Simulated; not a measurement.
Guessed and relaxed cells of Li2Y2Sn

The guess for Li2Y2Sn was made by a generator: species swapped into a database cell of Y2InNi2 (Cmmm, No. 65), with Sn on the In sites and Li on the Ni sites. The dimensions are guesses.

start:

Space group Cmmm (No. 65). a = 3.922 Å, b = 14.412 Å, c = 3.784 Å, α = 90.00°, β = 90.00°, γ = 90.00°
```tsv
atom	site	symmetry	x	y	z
Li	4i	m2m	0.0000	0.2000	0.0000
Y	4j	m2m	0.5000	0.1369	0.5000
Sn	2a	mmm	0.0000	0.0000	0.0000
```

Method: DFT PBE, scalar-relativistic, plane waves, PAW. Cutoff 420 eV, Gaussian smearing, Γ-centred meshes. Cell and atoms relax first on a coarse mesh, the cell is then made exact in the group found at 0.06 to 0.08 Å, and last on a converged mesh; the steps can't lower the symmetry of their start. No spin polarisation.

end:

Space group Cmmm (No. 65). a = 4.528 Å, b = 15.296 Å, c = 3.517 Å, α = 90.00°, β = 90.00°, γ = 90.00°
```csv
atom,site,symmetry,x,y,z
Li,4i,m2m,0.0000,0.2019,0.0000
Y,4j,m2m,0.5000,0.1102,0.5000
Sn,2a,mmm,0.0000,0.0000,0.0000
```

The symmetry stays Cmmm (No. 65). The volume per atom grows by 13.9 %, from 21.4 to 24.4 Å³. The shortest distance goes from 2.43 Å (Li–Li) to 2.70 Å (Li–Li).

* Volume per atom: 24.36 Å³
* Density: 4.23 g/cm³
* Formation energy: −0.22 eV/atom
* Gap on the 8×8×10 mesh of the 5-atom cell: 0 eV (a metal)

The zero of energy is the elements' standard structures at the same level; no fitted shifts are applied. The references include grey tin.

The last run used Gaussian smearing of 0.10 eV. A later test with randomly moved atoms came back to the same energy, though modes that don't fit the test's cell weren't probed. Another cell of the same search, in P4/mbm, lies 55 meV/atom lower, so this cell isn't the stable form at this level.

Run times: 4 of the runs behind this (PBE cell relaxation; inputs of 5 to 10 atoms) needed 18 to 86 s of wall time each, on one thread of Intel Xeon 6975P-C (Granite Rapids). Launch command: `dft run input.yaml --threads 1 --pin off --max-ram 2560MiB --backend cpu --events-out ev --progress --plain --runs-dir out`. The hosts were shared, so the times are rough. The program was a development build.
